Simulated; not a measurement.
# Calculated Mo-97 nuclear quadrupole resonance for Mo₃Se₄ under strain

Cell: a structure deposited in the COD, relaxed with PBE at fixed cell and then changed (z stretched by 2 %, ions relaxed).

```
CELL_PARAMETERS angstrom
4.77250 2.75540 3.81140
-4.77250 2.75540 3.81140
0.00000 -5.51081 3.81140
ATOMIC_POSITIONS crystal
Mo 0.22609 0.41494 0.54885
Mo 0.54885 0.22609 0.41494
Mo 0.41494 0.54885 0.22609
Mo 0.77391 0.58506 0.45115
Mo 0.45115 0.77391 0.58506
Mo 0.58506 0.45115 0.77391
Se 0.38250 0.12564 0.74766
Se 0.74766 0.38250 0.12564
Se 0.12564 0.74766 0.38250
Se 0.61750 0.87436 0.25234
Se 0.25234 0.61750 0.87436
Se 0.87436 0.25234 0.61750
Se 0.21980 0.21980 0.21980
Se 0.78020 0.78020 0.78020
```

Atoms are numbered from 1 in the order listed; like atoms form one site, named after its first atom.

Method: Kohn–Sham DFT, PBE, plane waves and PAW, scalar-relativistic, 420 eV cutoff, Γ-centred 6×6×6 k-points, Fermi–Dirac smearing 0.05 eV.

Mo-97: I = 5/2, Q = 255.0 mb (year-2017 value). Static lattice, zero field.

Problem. At which frequencies do the Mo-97 NQR lines lie?

Solution. For I = 5/2 and η = 0 the lines are 3|C_Q|/20 and twice that; η pulls their ratio below 2. At large η the states mix, and weaker lines appear at sums of the main ones; lines under 5 % of the strongest are left out.

| site | atoms | V_zz (10²¹ V/m²) | C_Q (MHz) | η | line frequencies (MHz) |
| --- | --- | --- | --- | --- | --- |
| Mo | 1, 2, 3, 4, 5, 6 | 2.97 | 18.3 | 0.73 | 4.03, 5.07, 9.10 |

Problem. And for 95Mo (I = 5/2, Q = -22.00 mb) on Mo?

Solution. C_Q scales with Q to -1.58 MHz, with lines at 0.348, 0.437, 0.785 MHz.

With no gap above 0.1 eV, as in a metal, the gradients can converge slowly in k. Without spin–orbit coupling (the program notes it for Mo) the gradients can shift by some per cent, and by up to a factor of two, as the program warns.

The relaxation (4 steps) took 91 s of wall time (5.6 min of CPU time) and 2 GiB at its peak, on 4 threads of Intel Xeon Platinum 8259CL CPU @ 2.50GHz (Skylake/Cascade Lake) (x86_64; 16 cores open to the job, memory cap 8.0 GiB, no GPU), a shared host with a load of 0.5 a core.
